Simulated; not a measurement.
# MgHOF: a short molecular-dynamics run

What does MgHOF do over 30 steps of 0.25 fs under a Nosé-Hoover thermostat at 2000 K? The cell is a randomly packed cell of 16 atoms, taken as it stands, without a relaxation.

All numbers below are computed with an electronic-structure code (DFT PBE, plane waves, PAW, scalar-relativistic, no spin polarisation).

### 1 The starting structure

The cell holds 16 atoms (F4H4Mg4O4): a = 4.978 Å, b = 6.016 Å, c = 5.402 Å, α = 87.76°, β = 80.94°, γ = 95.01°.

Coordinates:

```
CELL_PARAMETERS angstrom
4.73343 -1.09871 -1.08221
0.92739 5.92685 0.45843
1.93229 -0.47655 5.02187
ATOMIC_POSITIONS crystal
Mg 0.65179 0.13636 0.54248
Mg 0.15529 0.04742 0.07567
Mg 0.60930 0.75004 0.02226
Mg 0.09682 0.84549 0.59555
O 0.47789 0.36757 0.19494
O 0.65376 0.15760 0.99167
O 0.92317 0.61974 0.28336
O 0.07414 0.37739 0.41819
H 0.80301 0.48244 0.58618
H 0.26905 0.17615 0.41405
H 0.20180 0.25823 0.64485
H 0.96432 0.24222 0.81512
F 0.89864 0.38550 0.04970
F 0.64091 0.69452 0.58707
F 0.26266 0.40504 0.86580
F 0.34181 0.52599 0.55887
```

### 2 Dynamics

input.yaml

```yaml
crystal:
  lattice:
    - [4.733431, -1.098709, -1.082213]
    - [0.927387, 5.926849, 0.45843]
    - [1.932288, -0.476546, 5.021868]
  atoms:
    - { symbol: Mg, position: [0.65179, 0.136359, 0.54248] }
    - { symbol: Mg, position: [0.155288, 0.047422, 0.075671] }
    - { symbol: Mg, position: [0.609299, 0.750045, 0.02226] }
    - { symbol: Mg, position: [0.096817, 0.845491, 0.595552] }
    - { symbol: O, position: [0.477892, 0.367573, 0.194942] }
    - { symbol: O, position: [0.653763, 0.157601, 0.991667] }
    - { symbol: O, position: [0.923167, 0.619736, 0.283358] }
    - { symbol: O, position: [0.074143, 0.377385, 0.418187] }
    - { symbol: H, position: [0.803008, 0.482442, 0.586182] }
    - { symbol: H, position: [0.269046, 0.176149, 0.414054] }
    - { symbol: H, position: [0.201795, 0.258234, 0.644852] }
    - { symbol: H, position: [0.964323, 0.242217, 0.815124] }
    - { symbol: F, position: [0.898641, 0.385496, 0.0497] }
    - { symbol: F, position: [0.640906, 0.694525, 0.587067] }
    - { symbol: F, position: [0.26266, 0.40504, 0.865802] }
    - { symbol: F, position: [0.341814, 0.525991, 0.558867] }
kpoints:
  mp_grid: { grid: [3, 3, 3] }
magnetization:
  spin_polarized: false
scf:
  occupations: { method: methfessel_paxton, width: 0.005 }
hamiltonian:
  pseudopotentials: { kind: paw }
  xc: pbe
basis:
  ecutwfc: 420
md:
  timestep: 0.25
  n_steps: 30
  ensemble: nvt_nose_hoover
  temperature: 2000.0
  initial_velocities: maxwell_boltzmann
  seed: 369364
```

Launch:

```sh
> dft run input.yaml --threads 2 --pin off --max-ram 2560MiB --backend cpu --events-out ev --progress --plain --runs-dir out
```

What it wrote (excerpt; [...] marks lines left out):

```text
Warning: md: disabling space-group detection — thermal motion breaks the input geometry's symmetry, so no spatial operation reduces the k-mesh or symmetrises the density; time reversal is kept, so that k and −k are solved as one point where they differ and the mesh holds both, and exact [...]
Warning: RAYON_NUM_THREADS=2 ignored (pool sized by the plan → 2); use --threads N
[...]
Pseudopotentials: kind: paw
Pseudopotential: Mg, paw, valence charge 10, recommended cutoff 420 eV (normal), Mg.paw
Pseudopotential: O, paw, valence charge 6, recommended cutoff 420 eV (normal), O.paw
Pseudopotential: H, paw, valence charge 1, recommended cutoff 420 eV (normal), H.paw
Pseudopotential: F, paw, valence charge 7, recommended cutoff 420 eV (normal), F.paw
Functional definition: PBE
[...]
Crystal: 16 atoms, lattice volume = 158.935 Å³
Basis set: ecut = 420 eV, 3103 PW (Γ), exchange–correlation on 72×90×80 points (8 copies of the dense FFT grid, shifted against one another)
Bands: 64, of which v1, the nominal top of the filled ones, is band 48 counted from 1 (47 counted from 0)
Symmetry: 1 space group operations
k-points: 14 of 27 (time reversal used)
[...]
SCF iter   1: F=—  HF=-13237.099311 eV  |F-HF|=—  |Δ(HF+E_count)|=         —  Δρ=1.31e-2  dr2=1.79e-1  ethr=1.77e-3  ⟨swp⟩=6.0  Hψ=3662  notcnv=0  defer=19
[...]
md step     0: t =     0.00 fs  T =  2000.0 K  F+E_penalty+E_count = -13237.08089220 eV  E_kin = 3.877800 eV  conserved = -13233.20309224 eV  (9 SCF iters)
[...]
md step     1: t =     0.25 fs  T =  2006.3 K  F+E_penalty+E_count = -13237.09297483 eV  E_kin = 3.889923 eV  conserved = -13233.20305186 eV  (7 SCF iters)
[...]
SCF iter   7: F=—  HF=-13237.119011 eV  |F-HF|=—  |Δ(HF+E_count)|=   4.58e-8  S|Δr|=    0.00e0  Δρ=1.39e-5  dr2=3.49e-7  ethr=1.69e-9  ⟨swp⟩=1.0  Hψ=896  notcnv=0
```

### 3 The log goes on

The log, continued (excerpt; [...] marks lines left out):

```text
SCF iter   8: F=—  HF=-13237.119011 eV  |F-HF|=—  |Δ(HF+E_count)|=   7.66e-9  S|Δr|=    0.00e0  Δρ=6.74e-6  dr2=7.75e-8  ethr=3.63e-10  ⟨swp⟩=1.0  Hψ=896  notcnv=0
[...]
md step     2: t =     0.50 fs  T =  2019.7 K  F+E_penalty+E_count = -13237.11901100 eV  E_kin = 3.916074 eV  conserved = -13233.20293705 eV  (9 SCF iters)
[...]
md step     9: t =     2.25 fs  T =  2349.4 K  F+E_penalty+E_count = -13237.75809315 eV  E_kin = 4.555202 eV  conserved = -13233.20282548 eV  (6 SCF iters)
[...]
md step    16: t =     4.00 fs  T =  3141.5 K  F+E_penalty+E_count = -13239.29507528 eV  E_kin = 6.091137 eV  conserved = -13233.20313918 eV  (6 SCF iters)
[...]
md step    23: t =     5.75 fs  T =  4362.9 K  F+E_penalty+E_count = -13241.66762524 eV  E_kin = 8.459177 eV  conserved = -13233.20396874 eV  (6 SCF iters)
[...]
Entropy (-TS):   -0.000260 eV (-0.016 meV/atom)
Fermi energy:    5.812689 eV
Step filling:    the computed levels leave a gap of 0.0011 eV = 0.2 smearing widths at the electron count; against every level under it full and every level over it empty, smearing changes F+E_penalty+E_count by -0.158 meV and its σ→0 estimate by -0.093 meV
[...]
--- Forces (eV/Å), atoms counted from 1 ---
  atom   1  Mg     0.13950585     1.58037949     0.37811851
  atom   2  Mg     0.70922029     1.46329074    -0.88519106
  atom   3  Mg    -0.03423538    -1.51357809     0.03937334
  atom   4  Mg    -0.65876500    -2.65685739    -1.15920313
  atom   5  O     -0.13423507    -0.95566136     1.19145457
  atom   6  O     -1.94057739    -3.86704041    -1.44050233
  atom   7  O      1.37284049     4.66337400    -2.59469857
  atom   8  O     -2.69129451    -6.35706420     1.27050541
[...]
--- MD trajectory: 30 steps, t = 0.0 → 7.5 fs ---
  final state: T = 5768.2 K   F+E_penalty+E_count = -13244.40826961 eV   E_kin = 11.184028 eV
  conserved energy: peak-to-peak 4.655e-3 eV (2.909e-4 eV/atom) over 7.5 fs
```

Run time: 6.3 min. Hardware: 2 threads of Arm Neoverse N1, shared host; peak memory 0.5 GiB.

### 4 What the atoms did

One step in 3; energies are changes from step 0; msd is the mean square displacement from the start, the centre of mass held:

| time (fs) | T (K) | potential energy change (meV/atom) | conserved energy change (meV/atom) | msd H (Å²) | msd O (Å²) | msd F (Å²) | msd Mg (Å²) |
| --- | --- | --- | --- | --- | --- | --- | --- |
| 0.0 | 2000 | 0.0 | 0.00 | 0.000 | 0.000 | 0.000 | 0.000 |
| 0.8 | 2041 | -5.0 | 0.01 | 0.004 | 0.000 | 0.000 | 0.000 |
| 1.5 | 2156 | -18.9 | 0.01 | 0.018 | 0.000 | 0.000 | 0.000 |
| 2.2 | 2349 | -42.3 | 0.02 | 0.041 | 0.001 | 0.001 | 0.001 |
| 3.0 | 2630 | -76.4 | 0.01 | 0.075 | 0.002 | 0.002 | 0.001 |
| 3.8 | 2999 | -121.1 | 0.00 | 0.123 | 0.004 | 0.003 | 0.002 |
| 4.5 | 3453 | -176.1 | -0.02 | 0.189 | 0.006 | 0.005 | 0.003 |
| 5.2 | 3978 | -240.0 | -0.04 | 0.275 | 0.010 | 0.007 | 0.004 |
| 6.0 | 4563 | -311.0 | -0.07 | 0.386 | 0.014 | 0.009 | 0.005 |
| 6.8 | 5183 | -386.5 | -0.14 | 0.523 | 0.019 | 0.012 | 0.007 |
| 7.5 | 5768 | -458.0 | -0.27 | 0.687 | 0.025 | 0.016 | 0.008 |

time (fs), T (K) and a bar:
```
      0.0       2000 
      0.2       2006 
      0.8       2041 
      1.0       2071 #
      1.2       2109 #
      1.8       2211 ##
      2.0       2276 ##
      2.2       2349 ###
      2.5       2433 ###
      3.0       2630 #####
      3.2       2743 ######
      3.5       2867 #######
      4.0       3142 #########
      4.2       3293 ##########
      4.5       3453 ############
      5.0       3796 ##############
      5.2       3978 ################
      5.5       4168 #################
      5.8       4363 ###################
      6.2       4768 ######################
      6.5       4975 ########################
      6.8       5183 #########################
      7.2       5584 #############################
      7.5       5768 ##############################
```

### 5 Snapshots as a file

Positions (Å) and forces (eV/Å):

```xyz
16
Lattice="4.733 -1.099 -1.082 0.927 5.927 0.458 1.932 -0.477 5.022" Properties=species:S:1:pos:R:3:forces:R:3 pbc="T T T" time_fs=1.2 T=2109 dE=-0.2114
Mg    4.269   -0.181    2.078    0.013    1.267   -0.083
Mg    0.925    0.084    0.241    0.622    1.931   -0.044
Mg    3.634    3.772   -0.208    0.115   -1.838    0.578
Mg    2.410    4.623    3.280   -0.310   -1.904   -1.055
O     2.968    1.562    0.631   -0.031   -1.273    0.936
O     5.150   -0.266    4.325   -3.038   -3.526   -1.197
O     5.498    2.532    0.699    1.419    3.931   -1.296
O     1.507    1.943    2.210   -3.434   -3.511    2.404
H     5.279    1.789    2.228    0.485    0.953   -1.835
H     2.114    0.555    1.852    0.129    0.165    0.232
H     2.475    1.040    3.167   -0.962    0.519    0.566
H     6.426    0.009    3.115   -0.244   -0.047    0.424
F     4.696    1.280   -0.527    0.084    0.915   -0.108
F     4.807    3.130    2.574    5.915    2.523    2.877
F     3.285    1.685    4.229    2.023   -3.835    2.317
F     3.181    2.484    2.684   -2.787    3.730   -4.716
16
Lattice="4.733 -1.099 -1.082 0.927 5.927 0.458 1.932 -0.477 5.022" Properties=species:S:1:pos:R:3:forces:R:3 pbc="T T T" time_fs=2.5 T=2433 dE=-0.8394
Mg    4.278   -0.194    2.075    0.090    1.288   -0.060
Mg    0.926    0.094    0.249    0.605    1.845   -0.155
Mg    3.645    3.778   -0.211    0.141   -1.796    0.656
Mg    2.427    4.624    3.285   -0.303   -1.953   -1.119
O     2.957    1.563    0.633    0.022   -1.248    0.872
O     5.139   -0.279    4.304   -2.783   -3.540   -1.285
O     5.505    2.544    0.689    1.224    3.721   -0.981
O     1.501    1.927    2.229   -3.075   -4.417    2.100
H     5.184    1.895    2.133    0.404    1.811   -1.996
H     1.993    0.560    1.838   -0.016    0.566    0.422
H     2.494    1.086    3.204   -0.882    0.760    0.685
H     6.484    0.029    3.076   -0.339   -0.013    0.292
F     4.684    1.286   -0.508    0.147    0.861   -0.144
F     4.806    3.129    2.578    6.033    2.202    2.900
F     3.280    1.668    4.211    1.705   -4.311    2.784
F     3.175    2.494    2.687   -2.972    4.224   -4.972
16
Lattice="4.733 -1.099 -1.082 0.927 5.927 0.458 1.932 -0.477 5.022" Properties=species:S:1:pos:R:3:forces:R:3 pbc="T T T" time_fs=3.8 T=2999 dE=-1.9382
Mg    4.287   -0.206    2.071    0.196    1.360   -0.003
Mg    0.926    0.106    0.256    0.572    1.757   -0.346
Mg    3.657    3.783   -0.215    0.170   -1.764    0.685
Mg    2.443    4.623    3.290   -0.326   -2.042   -1.162
O     2.946    1.562    0.636    0.020   -1.188    0.884
O     5.127   -0.295    4.281   -2.519   -3.592   -1.374
O     5.513    2.560    0.678    0.872    3.473   -0.483
O     1.493    1.907    2.250   -2.600   -5.386    1.731
H     5.095    2.028    2.007    0.509    2.383   -2.303
H     1.871    0.575    1.831   -0.105    1.075    0.796
H     2.501    1.143    3.251   -0.587    0.905    0.466
H     6.536    0.050    3.041   -0.638    0.040    0.337
F     4.672    1.294   -0.489    0.150    0.732   -0.265
F     4.810    3.130    2.584    5.908    2.154    2.946
F     3.276    1.647    4.195    1.451   -4.661    3.117
F     3.166    2.509    2.685   -3.072    4.753   -5.026
16
Lattice="4.733 -1.099 -1.082 0.927 5.927 0.458 1.932 -0.477 5.022" Properties=species:S:1:pos:R:3:forces:R:3 pbc="T T T" time_fs=5.0 T=3796 dE=-3.4847
Mg    4.297   -0.218    2.068    0.279    1.475    0.084
Mg    0.928    0.119    0.263    0.549    1.658   -0.590
Mg    3.669    3.787   -0.217    0.181   -1.736    0.637
Mg    2.459    4.622    3.294   -0.385   -2.195   -1.176
O     2.934    1.560    0.639    0.001   -1.087    0.993
O     5.111   -0.315    4.258   -2.293   -3.731   -1.463
O     5.522    2.579    0.666    0.394    3.359   -0.088
O     1.482    1.881    2.273   -2.210   -6.166    1.343
H     5.015    2.195    1.847    0.931    2.102   -2.790
H     1.748    0.606    1.836   -0.101    1.679    1.302
H     2.499    1.213    3.304   -0.033    0.968   -0.195
H     6.579    0.070    3.011   -1.227    0.057    0.683
F     4.661    1.302   -0.471    0.102    0.560   -0.433
F     4.819    3.132    2.592    5.610    2.616    3.231
F     3.274    1.623    4.182    1.208   -4.780    3.203
F     3.155    2.527    2.680   -3.006    5.222   -4.741
16
Lattice="4.733 -1.099 -1.082 0.927 5.927 0.458 1.932 -0.477 5.022" Properties=species:S:1:pos:R:3:forces:R:3 pbc="T T T" time_fs=6.2 T=4768 dE=-5.3752
Mg    4.306   -0.229    2.065    0.277    1.561    0.201
Mg    0.929    0.132    0.270    0.588    1.546   -0.798
Mg    3.680    3.790   -0.220    0.136   -1.667    0.449
Mg    2.475    4.618    3.298   -0.492   -2.404   -1.178
O     2.923    1.557    0.643   -0.068   -0.990    1.104
O     5.094   -0.338    4.233   -2.087   -3.826   -1.500
O     5.532    2.601    0.655    0.000    3.740   -0.312
O     1.469    1.850    2.297   -2.223   -6.623    1.148
H     4.948    2.392    1.646    1.439    0.903   -2.919
H     1.624    0.661    1.861    0.041    2.271    1.748
H     2.497    1.298    3.354    0.659    1.050   -1.167
H     6.603    0.092    2.992   -1.977   -0.028    1.255
F     4.650    1.310   -0.452    0.043    0.318   -0.730
F     4.832    3.137    2.603    5.310    3.257    3.827
F     3.272    1.595    4.171    1.035   -4.563    3.055
F     3.141    2.549    2.671   -2.680    5.456   -4.184
16
Lattice="4.733 -1.099 -1.082 0.927 5.927 0.458 1.932 -0.477 5.022" Properties=species:S:1:pos:R:3:forces:R:3 pbc="T T T" time_fs=7.5 T=5768 dE=-7.3274
Mg    4.316   -0.239    2.061    0.140    1.580    0.378
Mg    0.931    0.147    0.276    0.709    1.463   -0.885
Mg    3.692    3.791   -0.222   -0.034   -1.514    0.039
Mg    2.491    4.614    3.300   -0.659   -2.657   -1.159
O     2.912    1.553    0.649   -0.134   -0.956    1.191
O     5.075   -0.364    4.206   -1.941   -3.867   -1.441
O     5.541    2.626    0.643    1.373    4.663   -2.595
O     1.453    1.813    2.322   -2.691   -6.357    1.271
H     4.901    2.602    1.404    0.249   -0.411   -0.362
H     1.501    0.751    1.911    0.397    2.280    1.739
H     2.505    1.399    3.386    1.127    1.217   -1.852
H     6.598    0.113    2.992   -2.344   -0.149    1.615
F     4.638    1.319   -0.435    0.003   -0.011   -1.222
F     4.850    3.144    2.617    5.210    3.434    4.070
F     3.271    1.563    4.163    0.819   -4.176    2.741
F     3.125    2.575    2.658   -2.225    5.459   -3.529
```

### 6 Summary of results

```
                              quantity                                   value
                                length                     30 steps of 0.25 fs
      temperature, first and last step                         2000 and 5768 K
              temperature, second half        mean 4315 K, from 2999 to 5768 K
         potential energy, second half            -281 meV/atom from the start
largest change of the conserved energy                           0.27 meV/atom
 mean square displacement, second half  H 0.357, O 0.013, F 0.008, Mg 0.005 Å²
```

**Reading.** Against a set 2000 K the second half averages 4315 K, going from 2999 to 5768 K over that half; the potential energy of that half lies 281 meV/atom under the start, so the atoms have moved to lower-lying arrangements, and the energy set free heats the cell. The conserved energy strays from its start by at most 0.27 meV/atom, under 0.1 % of the mean kinetic energy, so a step of 0.25 fs is short enough over this time. Over the second half H atoms stand 0.6 Å (root mean square) from where they began, and the farthest move is 1.4 Å. Settings off the usual here: scf.occupations.method, scf.occupations.width. 8 fs on 16 atoms is far too short and small for converged averages. The nuclei move classically, without zero-point motion, which matters most for hydrogen.
